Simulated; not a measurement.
**BeTeS3 polymorphs, one row open**

Theory: DFT PBE, scalar-relativistic, plane waves, PAW. All cells share a 420 eV cutoff and Γ-centred k meshes spaced at most about 0.3 Å⁻¹ (about 0.25 or finer for metals, 2π included). No spin polarisation.

Temperature and zero-point effects are left out. Rows are sorted by volume; energies count from the lowest form computed. Coordination counts S atoms around Be and Te (those within 1.25 times the shortest such distance or 1.15 times the sum of covalent radii; a plus sign parts nearer from farther groups; the shortest distance is added where it is long for a bond). The table shows 5 of 7 forms computed.

| row | form | source | atoms | coordination | V (Å³/atom) | gap on mesh (eV) | ΔE (meV/atom) |
| --- | --- | --- | --- | --- | --- | --- | --- |
| 1 | cubic perovskite type, Pm-3m | invented | 5 | Be 6, Te 12 from 3.1 Å | 17.1 | 0 | ? |
| 2 | P4mm | invented | 5 | Be 1+4, Te 4+4 | 20.2 | 0 | 90 |
| 3 | Cmmm | invented | 5 | Be 4+4 from 3.2 Å, Te 2 | 20.6 | 0 | 666 |
| 4 | P-6m2 | invented | 5 | Be 3, Te 6 | 26.1 | 0.55 | 0 |
| 5 | P6/mmm | invented | 10 | Be 2, Te 3 | 27.1 | 0 | 575 |

The cell of row 1:

```yaml
crystal:
  lattice:
    - [4.40380, 0.00000, 0.00000]
    - [0.00000, 4.40380, 0.00000]
    - [0.00000, 0.00000, 4.40380]
  atoms:
    - { symbol: Be, position: [0.50000, 0.50000, 0.50000] }
    - { symbol: Te, position: [0.00000, 0.00000, 0.00000] }
    - { symbol: S, position: [0.50000, 0.00000, 0.50000] }
    - { symbol: S, position: [0.00000, 0.50000, 0.50000] }
    - { symbol: S, position: [0.50000, 0.50000, 0.00000] }
```

Task: How far above the lowest form does the open row lie?

Result: 0.38 eV/atom, which puts it above row 2 and below row 5. Counting S atoms around Be and Te, row 1 has Be 6, Te 12 from 3.1 Å and the lowest form (row 4) has Be 3, Te 6.

An observed structure of this formula, if there is one, may be missing.

No dispersion correction is applied, so the spacing and binding between layers, chains or molecules are poorly described (P-6m2, P4mm, P6/mmm), and this can change margins and order among such cells. These runs have no spin–orbit coupling, which can matter for Te. Kohn–Sham gaps at this level usually fall short of measured ones. The missing spin–orbit coupling can work the other way here. The zero gap of P4mm may come from the functional, which often closes small gaps. Cells relaxed within their symmetry can be saddle points. Some candidate types were left out of the draw beforehand, so a known form may be missing.
